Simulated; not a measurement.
This script drives the DFT code, driven from Python.

Script `snte3.py`:
```python
'''Pressure at which two phases of SnTe3 cross.'''

import csv

import dft as az
import numpy as np

TOLERANCE = 1e-09
XC = 'PBEsol'
CUTOFF_EV = 520
KSPACING = 0.3
OCCUPATIONS = 'fermi_dirac'
SMEARING_WIDTH = 0.01


def cu3au(first, second, a):
    return (
        az.Lattice.cubic(a)
        .space_group(221)
        .atom(first, (0, 0, 0))
        .atom(second, (0, 0.5, 0.5))
    )


def reo3(a_site, b_site, a):
    return (
        az.Lattice.cubic(a)
        .space_group(221)
        .atom(a_site, (0, 0, 0))
        .atom(b_site, (0.5, 0, 0))
    )


def compute(name, crystal, pressure=0.0):
    calc = (
        crystal.calculation()
        .scf(tolerance=TOLERANCE)
        .functional(XC)
        .basis(CUTOFF_EV)
        .kpoints(spacing=KSPACING)
        .occupations(OCCUPATIONS, width=SMEARING_WIDTH)
    )
    calc = calc.relax(force_tolerance=0.02, max_steps=40, cell=True, pressure=pressure)
    return calc.run(threads=1, backend='cpu')


def volume_per_atom(outcome):
    return abs(np.linalg.det(outcome.lattice.cell_ang)) / len(outcome.lattice.sites)

phases = {}
phases['Cu3Au'] = cu3au('Sn', 'Te', 4.86)
phases['ReO3'] = reo3('Sn', 'Te', 5.31)

# H = E + PV, with 1 eV per cubic angstrom equal to 160.2 GPa
pressures = [0, 5, 10, 20]
enthalpy, volume = {name: [] for name in phases}, {name: [] for name in phases}
for p in pressures:
    for name, crystal in phases.items():
        o = compute(name, crystal, pressure=p)
        volume[name].append(volume_per_atom(o))
        enthalpy[name].append(o.report['energy_sigma0_ev'] / len(o.lattice.sites) + p * volume[name][-1] / 160.21766)
gap = np.array(enthalpy['ReO3']) - np.array(enthalpy['Cu3Au'])
rows = [(p, va, vb, 1000 * d) for p, va, vb, d in zip(pressures, volume['Cu3Au'], volume['ReO3'], gap)]
with open('transition.csv', 'w', newline='') as handle:
    writer = csv.writer(handle)
    writer.writerow(['P (GPa)', 'V Cu3Au (A^3/atom)', 'V ReO3 (A^3/atom)', 'H(ReO3) - H(Cu3Au) (meV/atom)'])
    writer.writerows([round(v, 4) if isinstance(v, float) else v for v in row] for row in rows)
print(open('transition.csv').read())
crossings = [p0 - g0 * (p1 - p0) / (g1 - g0) for p0, p1, g0, g1 in zip(pressures, pressures[1:], gap, gap[1:]) if g0 * g1 < 0]
print('crossing near', [round(float(p), 1) for p in crossings], 'GPa') if crossings else print('no crossing in this range')
```

It is started by `python snte3.py`. How long does it take on 1 thread of Arm Neoverse V2, on a shared host, and how much memory does it need?

It took about 2.6 min, with a peak of 0.58 GiB, for 8 runs of the engine.

`python snte3.py` gives:
```text
DeckWarning: relax.cell: scf.convergence.dr2_threshold = 1e-9 eV is looser than the 4e-10 eV advised for a relaxation that steers and ends on the stress (1e-10 eV for each atom of the cell: 4). What an SCF threshold leaves in a stress goes as its square root, and in the free energy as the threshold itself, and one [...]
P (GPa),V Cu3Au (A^3/atom),V ReO3 (A^3/atom),H(ReO3) - H(Cu3Au) (meV/atom)
0,27.5614,46.6406,409.1514
5,25.5584,41.0034,940.6094
10,24.1089,37.7769,1392.7758
20,21.94,33.7478,2184.5273

no crossing in this range
```
(Warnings from the package without file and line, shortened.)

Caveats:
- At a fixed pressure a relaxation lowers the enthalpy F + PV, while F alone can rise.
- For the metals among these phases the mesh is modest: differences between phases can be off by up to 40 meV an atom.
- Only these two structures are compared, at zero temperature and with their symmetry kept; either may be hypothetical, and another phase may be lower than both. Differences under about 40 meV an atom lie within the error of mesh and functional.
- The cells are prototypes set up for this calculation and needn't exist.
